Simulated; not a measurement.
The calculation used DFT PBE, scalar-relativistic, plane waves, PAW. Cutoff 420 eV, Γ-centred 12×12×8 mesh (10-atom cell), Gaussian smearing of 0.10 eV, no spin polarisation.

Formation energies are uncorrected and refer to the elements' standard structures at the same level (O₂ as a molecule).

Problem. Give a relaxed trial structure of a hexagonal metal made of Li, O and W, with a formation energy near −1.62 eV/atom and a density near 5.70 g/cm³, in a cell of 10 atoms. Its symmetry should be P6_3/mmc (No. 194).

Solution. LiWO3, space group P6_3/mmc (No. 194). Around Li lie 6 O at 2.82 Å and 6 O at 3.05 Å (long against the sum of covalent radii); W has 6 O at 2.00 Å and 2 W at 2.53 Å; O has 2 W at 2.00 Å, 2 O at 2.68 Å, 2 Li at 2.82 Å, 6 O at 2.95–2.97 Å and 2 Li at 3.05 Å.

```cif
data_structure
_symmetry_space_group_name_H-M 'P6_3/mmc'
_symmetry_Int_Tables_number 194
_cell_length_a 5.6312
_cell_length_b 5.6312
_cell_length_c 5.0630
_cell_angle_alpha 90.000
_cell_angle_beta 90.000
_cell_angle_gamma 120.000
_cell_volume 139.04
loop_
_atom_site_label
_atom_site_type_symbol
_atom_site_symmetry_multiplicity
_atom_site_Wyckoff_symbol
_atom_site_fract_x
_atom_site_fract_y
_atom_site_fract_z
_atom_site_occupancy
Li1 Li 2 d 0.33333 0.66667 0.75000 1
W1 W 2 a 0.00000 0.00000 0.00000 1
O1 O 6 h 0.84136 0.68272 0.75000 1
```

The volume per atom is 13.90 Å³ and the density is 5.70 g/cm³. The formation energy is −1.62 eV/atom. The gap on the 12×12×8 mesh of the 10-atom cell is 0 eV (a metal).

The cell was found from a structure generator's guess, not taken from experiment. Other answers may fit too; this one was computed.

Spin–orbit coupling, which can matter for W, is left out. Symmetry constrained the relaxation, so the result can be a saddle point.

Wall-clock times with 10 atoms in the input, where recorded: PBE single point (2 runs), 8.5 to 19 s each; PBE cell relaxation (2 runs), 79 s to 6.6 min each. They ran on one thread of Intel Xeon Platinum 8259CL (Skylake/Cascade Lake). Launch command: `dft run input.yaml --threads 1 --pin off --max-ram 2560MiB --backend cpu --events-out ev --progress --plain --runs-dir out`. Each time covers all that its run computed. The hosts were shared, and the program was a development build.
